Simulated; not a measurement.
YbNi2: input and output

The input, for the program (plane waves, PAW):

```yaml
crystal:
  lattice:
    - [-0.031123, 3.426132, 3.430097]
    - [3.473457, -0.034581, 3.433555]
    - [3.45963, 3.415763, -0.020755]
  atoms:
    - { symbol: Ni, position: [0.606015, 0.659868, 0.624746] }
    - { symbol: Ni, position: [0.137278, 0.650643, 0.599385] }
    - { symbol: Ni, position: [0.619397, 0.663583, 0.146075] }
    - { symbol: Ni, position: [0.645414, 0.066162, 0.610809] }
    - { symbol: Yb, position: [0.993847, 0.999074, 0.977505] }
    - { symbol: Yb, position: [0.237879, 0.225955, 0.256463] }
kpoints:
  mp_grid: { grid: [5, 5, 5], shift: [0.5, 0.0, 0.5] }
magnetization:
  spin_polarized: false
scf:
  occupations: { method: fermi_dirac }
  lower_state_search: "off"
  max_iter: 200
hamiltonian:
  pseudopotentials: { kind: paw }
  xc: pbe
basis:
  ecutwfc: 420
  fft_grid_basis: typed
output:
  forces: true
  stress: true
  eigenvalues: true
  populations: true
  elf: true
  write_potential: true
  volumetric_format: npy
  dos:
    e_range: [-12, 8]
    de: 0.05
    projected: { site_lists: { Ni: [Ni], Yb: [Yb] } }
checkpoint:
  read: saved_state
```

The run starts from an earlier solution of this cell. 

Parts of the output:

```
Yb: projections on atomic orbitals take those of the free atom [Kr 4d10] 4f14 5s2 5p6 5d0 6s2, of charge +0.00 (hamiltonian.pseudopotentials.projection_atoms); the dataset's partial waves leave at most 1.5e-4 of an orbital's norm unspanned inside its sphere
Pseudopotentials: kind: paw
Pseudopotential: Ni, paw, valence charge 18, recommended cutoff 420 eV (normal), Ni.paw
Pseudopotential: Yb, paw, valence charge 24, recommended cutoff 420 eV (normal), Yb.paw
Functional definition: PBE
  exchange = pbe_x(kappa = kappa, mu = beta*pi^2/3)
  correlation = pbe_c(beta = beta)
Crystal: 6 atoms, lattice volume = 82.417 Å³
Basis set: ecut = 420 eV, 1627 PW (Γ), exchange–correlation on 72×72×72 points (8 copies of the dense FFT grid, shifted against one another)
Bands: 72, of which v1, the nominal top of the filled ones, is band 60 counted from 1 (59 counted from 0)
Symmetry: 1 space group operations
Space group: P1 (ITA 1), of the structure as read, at distance tolerance 4.4e-5 Å
k-points: 63 of 125 (time reversal used)
Initial density: read from a saved state, or passed on in memory by an earlier SCF of this step, an earlier step, the calling program or the single point that the run made first
Functional: x = pbe(κ = 0.804, μ = 0.2195), c = pbe(β = 0.0667)
Free energy (F): -50949.2917 eV
Harris-Foulkes:  -50949.2917 eV  (|F-HF|=5.59e-8)
Internal energy: -50948.9313 eV  (E = F + TS)
E sigma→0 (E₀):  -50949.1115 eV
Entropy (-TS):   -0.3605 eV (-60.078 meV/atom)
Fermi energy:    19.2962 eV
--- Per-component energies (eV) ---
  E_band       = -639.4339
  E_kinetic    = 1884.1509
  E_local      = -24072.2555  (includes V_loc(G=0)·N_el)
  E_nonlocal   = 3604.2636
  E_hartree    = 10326.6548
  E_xc         = -683.2151
  E_vxc        = -867.2864  (∫ρ·V_xc dr)
  E_paw        = -21209.0592  (= ΣΔE_a)
  E_vpaw       = -1841.6212  (= ΣTr[D̂ρ^β])
  E_aug_tail   = 0.0019  (compensation charges beyond the density's cutoff)
  E_ewald      = -20799.4728
  E_smearing   = -0.3605  (= −TS)
--- Forces (eV/Å), atoms counted from 1 ---
  atom   1  Ni    -2.2340     1.3917    -2.3998
  atom   2  Ni    -0.8088     0.8756    -1.7656
  atom   3  Ni    -2.3321    -0.2533    -0.9919
  atom   4  Ni     3.7276    -1.2686     2.9126
  atom   5  Yb     0.8583     0.2742     0.5410
  atom   6  Yb     0.7890    -1.0197     1.7037
--- Stress (GPa, compression-positive) ---
       22.7353       0.9923       3.9176
        0.9923      18.7165       1.1562
        3.9176       1.1562      24.5615
  P = ⅓ Tr σ = 22.0044 GPa (220.044 kbar)
```

Origin: a strained cell with displaced atoms, so it need not be a known compound. Caveats: no spin polarisation, so a magnetic state may lie lower; the k mesh is coarse if the cell is a metal; atoms or cell far from equilibrium; f levels without a U or exact exchange are poorly placed.

Cost: the run behind this (6 atoms in its input) took 52 s (wall time) on one thread (processor not recorded). The program was a development build.
